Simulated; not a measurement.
## A trial form of GePt

These are results of DFT PBE, scalar-relativistic, plane waves, PAW, not measurements. Cutoff 420 eV, Gaussian smearing, Γ-centred meshes. Cell and atoms relax first on a coarse mesh, the cell is then made exact in the group found at 0.06 to 0.08 Å, and last on a converged mesh; the steps can't lower the symmetry of their start. No spin polarisation.

The guess for GePt was proposed by analogy with related compounds (P2_13, No. 198). Its size is a guess.

```
Ge Pt
1.0
     5.13200    0.00000    0.00000
     0.00000    5.13200    0.00000
     0.00000    0.00000    5.13200
Ge Pt
4 4
Direct
  0.84300 0.84300 0.84300
  0.65700 0.15700 0.34300
  0.15700 0.34300 0.65700
  0.34300 0.65700 0.15700
  0.13600 0.13600 0.13600
  0.36400 0.86400 0.63600
  0.86400 0.63600 0.36400
  0.63600 0.36400 0.86400
```

Formation energies are uncorrected and refer to the elements' standard structures at the same level.

Q: What does it relax into?

A: The symmetry stays P2_13 (No. 198). The volume per atom shrinks by 0.5 %, from 16.9 to 16.8 Å³. The shortest distance goes from 2.60 Å (Ge–Pt) to 2.59 Å (Ge–Pt). Conventional cell: a = 5.123 Å. Around Ge lie 6 Pt at 2.59–2.68 Å, 6 Ge at 3.25 Å and 1 Pt at 3.36 Å; Pt is surrounded by 6 Ge at 2.59–2.68 Å, 6 Pt at 3.29 Å and 1 Ge at 3.36 Å.

```yaml
crystal:
  lattice:
    - [5.12294, 0.00000, 0.00000]
    - [0.00000, 5.12294, 0.00000]
    - [0.00000, 0.00000, 5.12294]
  atoms:
    - { symbol: Ge, position: [0.81516, 0.81516, 0.81516] }
    - { symbol: Ge, position: [0.68484, 0.18484, 0.31516] }
    - { symbol: Ge, position: [0.18484, 0.31516, 0.68484] }
    - { symbol: Ge, position: [0.31516, 0.68484, 0.18484] }
    - { symbol: Pt, position: [0.19384, 0.19384, 0.19384] }
    - { symbol: Pt, position: [0.30616, 0.80616, 0.69384] }
    - { symbol: Pt, position: [0.80616, 0.69384, 0.30616] }
    - { symbol: Pt, position: [0.69384, 0.30616, 0.80616] }
```

Q: Give its energy and gap.

A: The formation energy is −0.30 eV/atom and the gap on the 6×6×6 mesh of the 8-atom cell is 0 eV (a metal).

The last run used Gaussian smearing of 0.10 eV. Spin–orbit coupling, which can matter for Pt, is left out. Symmetry constrained the relaxation, so the result can be a saddle point. Another cell of the same search, in Pnma, lies 167 meV/atom lower, so this cell isn't the stable form at this level.

Cost: 3 of the runs behind this (PBE cell relaxation; inputs of 8 atoms) took 8.8 to 74 s of wall time each, on one thread of AMD EPYC 9R45 (Zen 5). Launch command: `dft run input.yaml --threads 1 --pin off --max-ram 2560MiB --backend cpu --events-out ev --progress --plain --runs-dir out`. The hosts were shared, so the times are rough. The program was a development build.
